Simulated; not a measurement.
Computed with an electronic-structure code, DFT PBE, scalar-relativistic, plane waves, PAW. Settings: cutoff 420 eV, Γ-centred meshes spaced at most about 0.3 Å⁻¹, and about 0.25 Å⁻¹ or finer for metals (2π included), Gaussian smearing. No spin polarisation.

These are static total energies at zero pressure.

Two relaxed structures of Hf2SiOF2:

1.

```
CELL_PARAMETERS angstrom
4.33295 0.00000 0.00000
0.00000 4.33295 0.00000
0.00000 0.00000 4.53141
ATOMIC_POSITIONS crystal
Hf 0.00000 0.50000 0.50000
Hf 0.50000 0.00000 0.50000
Si 0.00000 0.00000 0.00000
O 0.00000 0.00000 0.50000
F 0.50000 0.50000 0.73517
F 0.50000 0.50000 0.26483
```

2.

```
CELL_PARAMETERS angstrom
3.17820 0.00000 0.00000
0.00000 3.17820 0.00000
0.00000 0.00000 7.94087
ATOMIC_POSITIONS crystal
Hf 0.50000 0.00000 0.33783
Hf 0.00000 0.50000 0.66217
Si 0.50000 0.50000 0.00000
O 0.00000 0.00000 0.00000
F 0.50000 0.00000 0.70772
F 0.00000 0.50000 0.29228
```

**Question.** Which is lower in energy, and by how much?

**Answer.** Cell 1 is lower, by 276 meV/atom. Cell 1 has space group P4/mmm (No. 123), 14.2 Å³/atom and no gap on its mesh; cell 2 has space group P-4m2 (No. 115), 13.4 Å³/atom and no gap. Counting F or O atoms around Hf and Si (for each partner element, those within 1.25 times its shortest distance or 1.15 times the sum of covalent radii, where it is the nearest in units of that sum or under 1.3; a plus sign parts groups by distance over the sum of covalent radii; the shortest distance is added where it exceeds 1.18 times the sum of covalent radii), cell 1 has Hf 2+4, Si 2 from 2.3 Å and cell 2 has Hf 4+2, Si 4 from 2.2 Å. The lower one is the more open, so pressure narrows the difference. In cell 1, Hf is surrounded by 2 O at 2.17 Å, 4 F at 2.41 Å, 4 Hf at 3.06 Å and 4 Si at 3.13 Å; around Si lie 2 O at 2.27 Å and 8 Hf at 3.13 Å; around O lie 4 Hf at 2.17 Å and 2 Si at 2.27 Å; F is surrounded by 1 F at 2.13 Å, 1 F at 2.40 Å and 4 Hf at 2.41 Å. In cell 2, Hf is surrounded by 4 F at 2.28 Å, 1 F at 2.94 Å, 2 O at 3.12 Å, 2 Si at 3.12 Å and 4 Hf at 3.18 Å; around Si lie 4 O at 2.25 Å, 4 F at 2.81 Å and 4 Hf at 3.12 Å; around O lie 4 Si at 2.25 Å; F is surrounded by 4 Hf at 2.28 Å. Both come from invented guesses. The lowest form computed isn't among them: it has space group P4mm (No. 99), 13.3 Å³/atom and lies 0.65 eV/atom below the best shown.

Spin–orbit coupling, which can matter for Hf, is left out. Cells relaxed within their symmetry can be saddle points. Some structure types and database cells were kept out of the candidates from the start, so a known form may be missing.
